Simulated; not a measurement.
BeBr2 (CdI2 type) at its r2SCAN+rVV10 geometry, run in a plane-wave code at 4 levels of theory. Values at 0 K without nuclear motion; no magnetic order is allowed, and the phase may be a hypothetical one.

The PBE+SOC input:
```yaml
crystal:
  lattice:
    - [3.4853279121, 0.0, 0.0]
    - [-1.742663956, 3.0183825124, 0.0]
    - [0.0, 0.0, 6.0996845008]
  atoms:
    - { symbol: Be, position: [0.0, 0.0, 0.0] }
    - { symbol: Br, position: [0.3333333333, 0.6666666667, 0.2239918817] }
    - { symbol: Br, position: [0.6666666667, 0.3333333333, 0.7760081183] }
kpoints:
  mp_grid: { grid: [12, 12, 4] }
  band_path:
    path:
      - [0.0, 0.0, 0.0]
      - [0.5, 0.0, 0.0]
      - [0.3333333333, 0.3333333333, 0.0]
      - [0.0, 0.0, 0.5]
      - [0.5, 0.0, 0.5]
      - [0.3333333333, 0.3333333333, 0.5]
      - [0.0, 0.127604, -0.091146]
      - [0.0, -0.497396, 0.309896]
      - [0.5, 0.0, 0.2]
    npoints: 1
hamiltonian:
  xc: pbe
scf:
  occupations: { method: fixed }
  n_extra_bands: 8
magnetization:
  noncollinear: true
  spin_orbit: true
output:
  forces: true
  stress: true
  eigenvalues: true
  write_density: true
  write_potential: true
  elf: true
  volumetric_format: npy
```

Main results, then, where recorded, the levels near the gap in eV from the Fermi energy (columns number the bands from 0), one row a point of the path (Γ, M, K, A, L, H, (0, 0.128, -0.091), (0, -0.497, 0.310), L–M (0.60)):
```
Crystal: 3 atoms, lattice volume = 64.169 Å³
Symmetry: 12 space group operations + 12 with time reversal
Magnetic group: BNS 164.86 (UNI 1316)
```
```
Basis set: ecut = 420 eV, 1275 PW (Γ)
k-points: 69 of 576
SCF converged after 7 iterations
Free energy (F): -5662.066455 eV
Fermi energy:    3.837037 eV
--- Forces (eV/Å), atoms counted from 1 ---
  atom   1  Be      0.00000      0.00000      0.00000
  atom   2  Br      0.00000      0.00000    -0.05037
  atom   3  Br      0.00000      0.00000      0.05037
--- Stress (GPa, compression-positive) ---
        1.196062       0.000000       0.000000
        0.000000       1.196062       0.000000
        0.000000       0.000000       1.573400
  P = ⅓ Tr σ = 1.3218 GPa (13.218 kbar)
```
```tsv
band_10	band_11	band_12	band_13	band_14	band_15	band_16	band_17	band_18	band_19	band_20	band_21
-0.192	-0.192	-0.084	-0.084	-0.045	-0.045	4.735	4.735	5.133	5.133	6.421	6.421
-2.097	-2.097	-1.098	-1.098	-0.431	-0.431	4.304	4.304	5.798	5.798	7.334	7.334
-3.018	-3.018	-1.433	-1.433	-1.351	-1.351	4.907	4.907	8.087	8.087	8.113	8.113
-0.433	-0.433	-0.127	-0.127	-0.099	-0.099	5.120	5.120	5.916	5.916	6.303	6.303
-1.808	-1.808	-1.035	-1.035	-0.574	-0.574	4.213	4.213	6.166	6.166	6.450	6.450
-3.245	-3.245	-0.810	-0.810	-0.696	-0.696	5.856	5.856	6.606	6.606	6.623	6.623
-0.718	-0.718	-0.369	-0.369	0.015	0.015	5.523	5.523	5.732	5.732	6.431	6.431
-1.964	-1.964	-1.007	-1.007	-0.523	-0.523	4.172	4.172	6.035	6.035	6.864	6.864
-2.047	-2.047	-1.034	-1.034	-0.478	-0.478	4.207	4.207	5.903	5.903	7.229	7.229
```

PBE+SOC gives an indirect gap of 4.16 eV, from k = (0, 0.128, -0.091) to k = (0, -0.497, 0.310); the least direct gap is 4.68 eV at L–M (0.50 of the way from L).

r2SCAN. Against the first input these blocks differ (the band path and keys that only write files left aside):
```yaml
hamiltonian:
  xc: r2scan
scf:
  occupations: { method: fixed }
  n_extra_bands: 4
```
(magnetization left out)

```
Basis set: ecut = 500 eV, 1631 PW (Γ)
k-points: 69 of 576
SCF converged after 6 iterations
Free energy (F): -5681.669418 eV
Fermi energy:    3.395222 eV
--- Forces (eV/Å), atoms counted from 1 ---
  atom   1  Be      0.00000      0.00000      0.00000
  atom   2  Br      0.00000      0.00000    -0.03313
  atom   3  Br      0.00000      0.00000      0.03313
--- Stress (GPa, compression-positive) ---
        0.792651       0.000000       0.000000
        0.000000       0.792651       0.000000
        0.000000       0.000000       0.823297
  P = ⅓ Tr σ = 0.8029 GPa (8.029 kbar)
```
```tsv
band_5	band_6	band_7	band_8	band_9	band_10
-0.201	-0.127	-0.127	5.642	6.031	7.274
-2.089	-0.968	-0.405	4.954	6.651	8.024
-2.970	-1.329	-1.329	5.542	9.017	9.017
-0.248	-0.182	-0.182	6.037	6.831	7.144
-1.812	-0.879	-0.584	4.883	6.967	7.211
-3.205	-0.686	-0.686	6.567	7.437	7.437
-0.747	-0.261	0.020	6.438	6.553	7.287
-2.023	-0.858	-0.526	4.838	6.851	7.616
-2.057	-0.895	-0.465	4.867	6.730	7.963
```

With r2SCAN the valence top lies at k = (0, 0.128, -0.091) and the conduction bottom at k = (0, -0.497, 0.310), 4.82 eV higher; the smallest vertical gap, at L–M (0.60 of the way from L), is 5.33 eV. The mean pressure at these positions is +0.80 GPa, compression counted positive.

**Question.** Another run on the same cell gave
```
Basis set: ecut = 500 eV, 1631 PW (Γ)
k-points: 24 of 144
hybrid outer 1: dexx = +1.810e-4 eV, tail = 6.27e-7 eV
hybrid outer 2: dexx = +4.177e-9 eV, tail = 3.10e-9 eV, Δε = 1.92e-4 eV, ΔF = 5.09e-4 eV/Å
hybrid SCF converged: 2 outer / 9 inner (+3 warm-up)
Free energy (F): -5681.252835 eV
Fermi energy:    3.005148 eV
--- Forces (eV/Å), atoms counted from 1 ---
  atom   1  Be      0.00000      0.00000      0.00000
  atom   2  Br      0.00000      0.00000    -0.07474
  atom   3  Br      0.00000      0.00000      0.07474
--- Stress (GPa, compression-positive) ---
        0.519503       0.000000       0.000000
        0.000000       0.519503       0.000000
        0.000000       0.000000       0.530866
  P = ⅓ Tr σ = 0.5233 GPa (5.233 kbar)
```
```tsv
band_5	band_6	band_7	band_8	band_9	band_10
-0.223	-0.135	-0.135	6.264	6.667	7.982
-2.161	-1.010	-0.418	5.597	7.303	8.661
-3.075	-1.382	-1.382	6.199	9.744	9.744
-0.253	-0.193	-0.193	6.675	7.494	7.847
-1.882	-0.920	-0.604	5.527	7.605	7.883
-3.319	-0.716	-0.716	7.271	8.103	8.103
-0.770	-0.284	0.021	7.075	7.226	7.972
-2.092	-0.897	-0.543	5.478	7.499	8.282
-2.127	-0.935	-0.480	5.507	7.379	8.619
```
Which level of theory gave it?

**Answer.** It is r2SCANh, judged by the exchange loop and the size of the gap (a near hybrid could fit too), on 6×6×4; the blocks that differ from the first input, but for the band path:
```yaml
kpoints:
  mp_grid: { grid: [6, 6, 4] }
hamiltonian:
  xc: r2scanh
scf:
  occupations: { method: fixed }
  n_extra_bands: 4
```
(magnetization left out)
With r2SCANh the valence top lies at k = (0, 0.128, -0.091) and the conduction bottom at k = (0, -0.497, 0.310), 5.46 eV higher; the smallest vertical gap, at L–M (0.60 of the way from L), is 5.99 eV. The mean pressure at these positions is +0.5 GPa, compression counted positive. (The program warns that its thresholds are loose for a hybrid's stress.)

HSE06. Against the first input these blocks differ (the band path and keys that only write files left aside):
```yaml
kpoints:
  mp_grid: { grid: [6, 6, 4] }
hamiltonian:
  xc: hse06
scf:
  occupations: { method: fixed }
  n_extra_bands: 4
```
(magnetization left out)

```
Basis set: ecut = 420 eV, 1275 PW (Γ)
k-points: 24 of 144
Exchange kernel: α = 0.2500, screened, ω = 0.2079 Å⁻¹, Wigner–Seitz truncation, v(0) = 1045.9671 eV·Å³, q-mesh 6×6×4
hybrid outer 1: dexx = +4.604e-3 eV, tail = 1.35e-5 eV
hybrid outer 2: dexx = +2.344e-7 eV, tail = 5.58e-9 eV, Δε = 4.31e-4 eV, ΔF = 3.40e-3 eV/Å
hybrid outer 3: dexx = +8.999e-11 eV, tail = 5.31e-11 eV, Δε = 1.25e-5 eV, ΔF = 3.81e-5 eV/Å
hybrid SCF converged: 3 outer / 13 inner (+2 warm-up)
Free energy (F): -5665.339106 eV
Fermi energy:    3.002316 eV
--- Forces (eV/Å), atoms counted from 1 ---
  atom   1  Be      0.00000      0.00000      0.00000
  atom   2  Br      0.00000      0.00000    -0.19725
  atom   3  Br      0.00000      0.00000      0.19725
--- Stress (GPa, compression-positive) ---
        0.015991       0.000000       0.000000
        0.000000       0.015991       0.000000
        0.000000       0.000000       0.358319
  P = ⅓ Tr σ = 0.1301 GPa (1.301 kbar)
```
```tsv
band_5	band_6	band_7	band_8	band_9	band_10
-0.255	-0.154	-0.154	6.020	6.406	7.823
-2.226	-1.044	-0.425	5.474	7.086	8.525
-3.176	-1.424	-1.424	6.114	9.566	9.566
-0.250	-0.212	-0.212	6.403	7.264	7.689
-1.963	-0.955	-0.614	5.396	7.428	7.734
-3.422	-0.744	-0.744	7.176	7.923	7.923
-0.802	-0.314	0.021	6.828	7.043	7.780
-2.155	-0.932	-0.552	5.348	7.304	8.145
-2.191	-0.970	-0.488	5.380	7.175	8.480
```

With HSE06 the valence top lies at k = (0, 0.128, -0.091) and the conduction bottom at k = (0, -0.497, 0.310), 5.33 eV higher; the smallest vertical gap, at L–M (0.60 of the way from L), is 5.87 eV. The mean stress, +0.1 GPa, is small, and the program warns that its thresholds are loose for a hybrid's stress.

Small level splittings and stresses of the hybrids carry the error of their coarser meshes.

Totals of different functionals, or with and without spin-orbit coupling, can't be compared.

Only the levels marked +SOC include spin-orbit coupling.

Time and hardware: 7 timed runs behind this (inputs of 3 atoms) took 2.9 to 99 s of wall time each (median 17 s), on 2 threads of Arm Neoverse V1. For example: PBE band structure, 2.9 s; r2SCAN single point, 5.5 s; r2SCAN+rVV10 relaxation, 27 s; HSE06 single point, 62 s; r2SCANh single point, 99 s. Launch command: `dft run input.yaml --threads 2 --pin off --max-ram 2211MiB --backend cpu --events-out ev --progress --plain --runs-dir out`. Each time covers all that its run computed. The hosts were shared, so the times are rough. The program was a development build.
